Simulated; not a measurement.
An input:

```yaml
crystal:
  lattice:
    - [5.702768148, 0.0, 0.0]
    - [-2.851384074, 4.9387420881, 0.0]
    - [0.0, 0.0, 3.3785804754]
  atoms:
    - { symbol: Yb, position: [1.0, 1.0, 0.0] }
    - { symbol: Yb, position: [0.3333333333, 0.6666666667, 0.5] }
    - { symbol: Yb, position: [0.6666666667, 0.3333333333, 0.5] }
hamiltonian:
  xc: lda
  pseudopotentials:
    kind: paw
    paw:
      Yb: "pseudopotentials/Yb.paw"
basis:
  ecutwfc: 420
  fft_grid_basis: typed
kpoints:
  mp_grid: { grid: [8, 8, 11], shift: [0, 0, 0] }
magnetization:
  spin_polarized: false
scf:
  occupations: { method: fermi_dirac, width: 0.1 }
  lower_state_search: "off"
output:
  stress: true
```

and its output:

```
Warning: the record states the generating functional pbe (its physics header spells it `PBE`), which answers neither for hamiltonian.xc's functional nor for the lda family's — results may be inconsistent (PPs are generated against a specific XC)
Engine: dft, aarch64-unknown-linux-gnu
Pseudopotentials: kind: paw
Pseudopotential: Yb, paw, valence charge 24, recommended cutoff 420 eV (normal) 
Functional definition: SPW92
  exchange = slater_x
  correlation = pw_c
Crystal: 3 atoms, lattice volume = 95.156 Å³
Basis set: ecut = 420 eV, 1847 PW (Γ)
Bands: 44, of which v1, the nominal top of the filled ones, is band 36 counted from 1 (35 counted from 0)
Symmetry: 24 space group operations
Space group: P6/mmm (ITA 191), of the structure as read, at distance tolerance 4.6e-5 Å
k-points: 60 of 704
Non-local potential: Yb, projectors of the file, l = 0: 3, l = 1: 2, l = 2: 2, l = 3: 3
PAW form: soft (Blöchl's): semilocal exchange-correlation on the pseudo side does not see the compensation charge
PAW frozen core: Yb, regenerated for the run's functional, and the local potential with it (the file was generated under x = pbe(κ = 0.804, μ = 0.2195149727645171), c = pbe(β = 0.06672455060314922))
PAW one-centre angular grid: Yb, 590 points (default); XC on 64 Gauss nodes
Initial density: superposition of atomic densities (neutral atoms: chi_scale 0, normalization atom), corrected by the library's trained network
Initial wavefunctions: pseudopotential atomic-orbital guess
Functional: x = slater, c = lda
SCF iter   1: F=—  HF=-40681.989096 eV  |F-HF|=—  |Δ(HF+E_count)|=         —  Δρ=1.69e-2  dr2=2.15e-1  ethr=1.77e-3  ⟨swp⟩=6.1  Hψ=9933  notcnv=0
SCF iter   2: F=—  HF=-40681.961527 eV  |F-HF|=—  |Δ(HF+E_count)|=   2.76e-2  Δρ=5.10e-3  dr2=2.20e-2  ethr=2.99e-4  ⟨swp⟩=1.8  Hψ=4856  notcnv=0
SCF iter   3: F=—  HF=-40681.959839 eV  |F-HF|=—  |Δ(HF+E_count)|=   1.69e-3  Δρ=2.04e-3  dr2=4.75e-3  ethr=3.06e-5  ⟨swp⟩=1.3  Hψ=2954  notcnv=0
SCF iter   4: F=—  HF=-40681.959074 eV  |F-HF|=—  |Δ(HF+E_count)|=   7.65e-4  Δρ=4.48e-4  dr2=2.08e-4  ethr=6.60e-6  ⟨swp⟩=2.3  Hψ=4318  notcnv=0
SCF iter   5: F=—  HF=-40681.959109 eV  |F-HF|=—  |Δ(HF+E_count)|=   3.48e-5  Δρ=2.33e-4  dr2=4.17e-5  ethr=2.89e-7  ⟨swp⟩=2.1  Hψ=4923  notcnv=0
SCF iter   6: F=—  HF=-40681.959085 eV  |F-HF|=—  |Δ(HF+E_count)|=   2.37e-5  Δρ=7.07e-5  dr2=2.46e-6  ethr=5.79e-8  ⟨swp⟩=2.0  Hψ=4704  notcnv=0
SCF iter   7: F=—  HF=-40681.959084 eV  |F-HF|=—  |Δ(HF+E_count)|=   1.21e-6  Δρ=5.49e-5  dr2=2.72e-6  ethr=3.41e-9  ⟨swp⟩=2.5  Hψ=4992  notcnv=0
SCF iter   8: F=—  HF=-40681.959084 eV  |F-HF|=—  |Δ(HF+E_count)|=   4.78e-7  Δρ=9.91e-6  dr2=7.83e-8  ethr=1.39e-10  ⟨swp⟩=5.0  Hψ=14884  notcnv=0
SCF iter   9: F=-40681.959084 eV  HF=-40681.959084 eV  |F-HF|=4.83e-8  |Δ(HF+E_count)|=   1.34e-8  Δρ=5.70e-6  dr2=3.02e-8  ethr=1.09e-10  ⟨swp⟩=5.0  Hψ=11359  notcnv=0
SCF 1 converged in 9 iterations: F = -40681.959084 eV  dr2 = 3.02e-8
SCF converged after 9 iterations
Free energy (F): -40681.959084 eV
Harris-Foulkes:  -40681.959084 eV  (|F-HF|=4.83e-8)
Internal energy: -40681.726399 eV  (E = F + TS)
E sigma→0 (E₀):  -40681.842741 eV
Entropy (-TS):   -0.232685 eV (-77.562 meV/atom)
Fermi energy:    11.931119 eV
--- Per-component energies (eV) ---
  E_band       = 84.374215
  E_kinetic    = 1071.506742
  E_local      = -18118.021856  (includes V_loc(G=0)·N_el)
  E_nonlocal   = 1668.705953
  E_hartree    = 7866.114949
  E_xc         = -487.283570
  E_vxc        = -610.949197  (∫ρ·V_xc dr)
  E_paw        = -21354.792509  (= ΣΔE_a)
  E_vpaw       = 340.876583  (= ΣTr[D̂ρ^β])
  E_aug_tail   = 0.000007  (compensation charges beyond the density's cutoff)
  E_ewald      = -11334.507411
  E_core_change = 6.551296  (= ΣΔE_core)
  E_smearing   = -0.232685  (= −TS)
  E_closure    = -0.000000  (closes the sum)
  Σ components = -40681.959084   (vs F -40681.959084, Δ=0.00e0)
--- Stress (GPa, compression-positive) ---
       -1.704283       0.000000       0.000000
        0.000000      -1.704283       0.000000
        0.000000       0.000000      -1.609194
  P = ⅓ Tr σ = -1.6726 GPa (-16.726 kbar)
```

The run behind this (3 atoms in its input) took 8.6 s (wall time) on 2 threads of Arm Neoverse V1. The host was shared with other jobs. The program was a development build.
